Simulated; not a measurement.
Runs of the program on LiAlH4. It takes space group P4/mmm (No. 123, tetragonal). Conventional cell: a = 3.322 Å, b = 3.322 Å, c = 5.775 Å, α = 90.00°, β = 90.00°, γ = 90.00°. Li (site symmetry 4/mmm) is surrounded by 8 H at 2.61 Å. Al (site symmetry 4/mmm) has 6 H at 1.66 to 1.75 Å as nearest neighbours. Around H (site symmetry 4mm) lie 1 Al at 1.75 Å. Around H (site symmetry mmm) lie 2 Al at 1.66 Å. The cell was built by a generator and needn't be a form met in nature.

| level | gap on the mesh (eV) | pressure (GPa) | relaxed volume (Å³/atom) |
| --- | --- | --- | --- |
| LDA | (b) | 0.0 | 10.16 |
| RPBE+D3(BJ) | 1.62 | 0.0 | 8.91 |
| PBEsol | 1.53 | 0.0 | 10.45 |
| revPBE | 2.06 | 0.0 | 10.88 |
| RPBE | 2.09 | 0.0 | 10.92 |
| PBE | 1.84 | 0.0 | 10.62 |
| RPBE+D4 | (a) | 0.0 | 10.25 |
| BLYP | 2.30 | 0.0 | 10.76 |

Alike in all rows: task relaxation of cell and atoms; potentials or basis built-in PAW; no spin polarisation; cell relaxed; k mesh 6 × 6 × 4; cutoff (eV) 420; smearing fermi-dirac 0.05 eV.

Fill in the values left out.

(a) 1.98; (b) 1.37.

Caveats: the plane-wave basis is chosen anew once the cell has moved, so the energies of steps on either side of that aren't comparable; the PAW data sets come from PBE, with cores solved anew for the run's functional, which leaves a small shift of forces and pressure (some runs); the potentials were made for another functional, which shifts forces and pressure (some runs); the volume moved by over 15 % (some runs).

A k mesh can miss the band edges.

Not every run made on this cell is shown here.

Run times: 8 timed runs behind this (inputs of 6 atoms) took 1.9 to 8 s of wall time each (median 5.4 s), on 2 threads of various AMD EPYC and Arm Neoverse processors. For example: PBE cell relaxation, 1.9 s; PBEsol cell relaxation, 4.2 s; RPBE cell relaxation, 4.5 s; LDA cell relaxation, 6.2 s; RPBE+D3(BJ) cell relaxation, 7.8 s; RPBE+D4 cell relaxation, 8 s. Each time covers all that its run computed. The hosts were shared with other jobs. The program was a development build.
